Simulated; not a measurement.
An added O started as a split pair with an In atom in bixbyite In2O3, 81 atoms, charge 0

Method: DFT, PBEsol, PAW, plane waves.

Command:

```sh
dft run in.yaml --threads 8 --pin off --max-ram 118750MiB --runs-dir r --events-out ev --progress --plain --backend cuda --devices 0,
```

The input less its lattice and atoms:

```yaml
crystal:
  symmetry: { detect: false }
kpoints:
  mp_grid: { grid: [1, 1, 1], shift: [0.25, 0.25, 0.25] }
hamiltonian:
  xc: pbesol
scf:
  occupations: { method: fermi_dirac, width: 0.01 }
relax:
  f_tol: 0.03
  max_steps: 80
  escape_saddle: false
  adjacent_minimum: "off"
output:
  forces: true
  eigenvalues: true
  populations: true
```

Start:

```
In O
1.0
    10.16144    0.00000    0.00000
     0.00000   10.16144    0.00000
     0.00000    0.00000   10.16144
In O
32 49
Direct
  0.25172 0.25157 0.25071
  0.46671 0.00153 0.24853
  0.03615 0.99812 0.75058
  0.24627 0.46346 0.00129
  0.75368 0.03719 0.99956
  0.00219 0.25061 0.46516
  0.00060 0.75084 0.03515
  0.03347 0.50232 0.24970
  0.24817 0.03327 0.50188
  0.50085 0.24927 0.03492
  0.45665 0.41790 0.25225
  0.75004 0.53479 0.99613
  0.24939 0.96779 0.00073
  0.49892 0.25128 0.52999
  0.53289 0.00393 0.75281
  0.96690 0.99885 0.24936
  0.75092 0.25233 0.24970
  0.74955 0.46613 0.49996
  0.24847 0.53568 0.50062
  0.00412 0.74762 0.53121
  0.99869 0.25036 0.96682
  0.24749 0.75011 0.25085
  0.49671 0.75055 0.46468
  0.25095 0.24945 0.75353
  0.46782 0.49787 0.75035
  0.75087 0.75233 0.75363
  0.25140 0.75111 0.74888
  0.75290 0.75119 0.25213
  0.74774 0.24907 0.75070
  0.96695 0.49841 0.75051
  0.75081 0.96621 0.50107
  0.50293 0.74867 0.96684
  0.38895 0.15462 0.37806
  0.60998 0.34233 0.37911
  0.11187 0.15499 0.61829
  0.38277 0.39195 0.15366
  0.38290 0.60925 0.34519
  0.62271 0.11062 0.15357
  0.15456 0.38258 0.39043
  0.34438 0.38248 0.61059
  0.15259 0.61867 0.11047
  0.11304 0.34685 0.12042
  0.11843 0.10826 0.34367
  0.34559 0.11700 0.11094
  0.61155 0.65293 0.11810
  0.38934 0.84455 0.11567
  0.84547 0.88366 0.11151
  0.65311 0.38271 0.11124
  0.88083 0.10984 0.84472
  0.65398 0.11765 0.60817
  0.84356 0.11640 0.39137
  0.38371 0.10870 0.65478
  0.88707 0.34587 0.61280
  0.88753 0.15431 0.12005
  0.88299 0.39070 0.34618
  0.88255 0.60667 0.15382
  0.10999 0.84607 0.88008
  0.12177 0.61088 0.65442
  0.12201 0.38749 0.84666
  0.10817 0.65304 0.38102
  0.61967 0.89295 0.34451
  0.11742 0.89163 0.15474
  0.34822 0.88374 0.38957
  0.15712 0.88630 0.60953
  0.34568 0.61855 0.89422
  0.38667 0.34380 0.88084
  0.60958 0.15458 0.88630
  0.15581 0.11743 0.89004
  0.88846 0.65422 0.88368
  0.88040 0.88788 0.65595
  0.65472 0.87817 0.88941
  0.61241 0.84409 0.61856
  0.39148 0.65472 0.61987
  0.89085 0.84761 0.38606
  0.61539 0.60787 0.84544
  0.61554 0.39143 0.65559
  0.38344 0.89037 0.84666
  0.84883 0.62025 0.61104
  0.65658 0.61767 0.38989
  0.84708 0.38131 0.88875
  0.61333 0.57964 0.24568
```

Steps:

| step | energy less the first (eV) | largest force component (eV/Å) |
| --- | --- | --- |
| start | 0.000 | 71.399 |
| 1 | -16.677 | 12.946 |
| 2 | -20.198 | 4.457 |
| 3 | -22.071 | 1.951 |
| 4 | -22.663 | 1.538 |
| 5 | -23.033 | 1.676 |
| 6 | -23.409 | 1.566 |
| 7 | -23.676 | 0.689 |
| 8 | -23.876 | 0.461 |
| 9 | -23.954 | 0.136 |
| 10 | -23.998 | 0.588 |
| 11 | -24.018 | 1.210 |
| 12 | -24.107 | 1.192 |
| 13 | -24.412 | 0.750 |
| 14 | -24.548 | 0.287 |
| 15 | -24.608 | 0.165 |
| 16 | -24.621 | 0.046 |
| 17 | -24.621 | 0.007 |

End:

```xyz
81
Lattice="10.1614 0.0000 0.0000 0.0000 10.1614 0.0000 0.0000 0.0000 10.1614" Properties=species:S:1:pos:R:3 pbc="T T T"
In    2.5193    2.4880    2.5549
In    4.7570   10.1389    2.5448
In    0.3360   10.1523    7.6368
In    2.5625    4.7219    0.0245
In    7.6210    0.3101    0.0238
In    0.0051    2.5181    4.7651
In    0.0156    7.6007    0.3687
In    0.3695    5.0579    2.5688
In    2.5527    0.3163    5.0915
In    5.0930    2.5365    0.3738
In    5.3419    4.8909    2.7251
In    7.6476    5.3948    0.0078
In    2.5220    9.8228    0.0210
In    5.0680    2.5058    5.4740
In    5.4318    0.0037    7.6261
In    9.8387   10.1484    2.5471
In    7.6615    2.5219    2.5478
In    7.6364    4.7058    5.1141
In    2.5163    5.4041    5.1197
In    0.0077    7.5995    5.4482
In    0.0049    2.5272    9.8334
In    2.5961    7.5815    2.5319
In    5.0846    7.5932    4.7532
In    2.5371    2.5302    7.6469
In    4.7271    5.0734    7.6370
In    7.6160    7.6036    7.6428
In    2.5060    7.6164    7.6101
In    7.7297    7.6008    2.6676
In    7.6182    2.5254    7.6514
In    9.8176    5.0619    7.6432
In    7.6239    9.8137    5.1117
In    4.9825    7.6667    9.6931
O     3.9724    1.5401    3.9047
O     6.2386    3.4130    3.9543
O     1.1251    1.5485    6.2984
O     3.8511    3.8780    1.6180
O     3.8522    6.1396    3.6071
O     6.2960    1.1115    1.5912
O     1.5701    3.8486    3.9927
O     3.5073    3.8655    6.2243
O     1.6006    6.2584    1.1351
O     1.1113    3.4964    1.2157
O     1.2033    1.0861    3.5376
O     3.5179    1.1876    1.1288
O     6.5230    7.0100    1.0147
O     3.9584    8.6388    1.1660
O     8.6174    8.9472    1.1490
O     6.6737    3.8987    1.1817
O     8.9583    1.1003    8.6148
O     6.6570    1.1861    6.2269
O     8.6067    1.1783    3.9814
O     3.8774    1.1070    6.6716
O     9.0485    3.4890    6.3112
O     9.0608    1.5470    1.2099
O     8.9733    3.9465    3.5437
O     8.9996    6.1727    1.6021
O     1.1014    8.5880    8.9775
O     1.1775    6.1786    6.6603
O     1.1993    3.9506    8.6133
O     1.1188    6.6408    3.8913
O     6.3024    9.0138    3.5404
O     1.2135    9.0137    1.5954
O     3.5319    8.9345    3.9630
O     1.5589    8.9542    6.1999
O     3.4388    6.2654    8.9895
O     3.9686    3.5050    8.9931
O     6.2007    1.5684    8.9930
O     1.5625    1.1920    9.0596
O     9.0519    6.6309    8.9791
O     8.9611    9.0231    6.6758
O     6.6336    8.9790    9.0178
O     6.2003    8.5723    6.2885
O     3.9633    6.6492    6.3042
O     9.0880    8.6103    3.9340
O     6.2631    6.1904    8.6099
O     6.2760    3.9491    6.6763
O     3.8312    9.0816    8.5448
O     8.5828    6.2648    6.2109
O     6.6444    6.2199    3.9437
O     8.5961    3.8602    9.0633
O     5.2415    6.2887    1.1812
```

The run converged.

Time: 23 s of wall time on one NVIDIA GB300 with 8 processor threads, on a host shared with other runs; peak host memory 2.1 GiB.

How much energy did the relaxation gain, and which atom moved most?

24.62 eV in 17 steps, from a start with small random displacements (neighbours that lie too close to an added atom are first pushed off); atom 81 (O) moved 1.69 Å, the median atom 0.05 Å (drift of the whole cell removed).

The one k point has no symmetry partners, which can distort the end along one axis.
